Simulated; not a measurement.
All cells: G0W0@PBE, full frequency by contour deformation, all-electron datasets in plane waves (scalar-relativistic, Gaussian nuclei); response cutoff 200 eV, empty bands to 200 eV, primitive cells on a 4×4×4 mesh, no spin-orbit coupling. Band edges are those of the mesh. The mesh is coarse, the sums aren't at the basis limit and many cells are compressed or hypothetical, so the values aren't those of the ambient crystals.

**Question.** Which cell has the G0W0 correction to the gap between the Kohn-Sham band edges equal to 2.79 eV?
A. HfO2 (Fm-3m), 3 atoms, 10.0 Å³ an atom
B. Si (Fd-3m), 2 atoms, 20.0 Å³ an atom
C. MgO (Fm-3m), 2 atoms, 8.4 Å³ an atom
D. AlAs (F-43m), 2 atoms, 22.0 Å³ an atom

**Answer.** C. The others: HfO2 1.48 eV, AlAs 0.70 eV, Si 0.50 eV.

Model cells at fixed atoms, which needn't be the relaxed known crystals. The mesh overscreens AlAs, Si strongly, which shrinks the G0W0 correction.
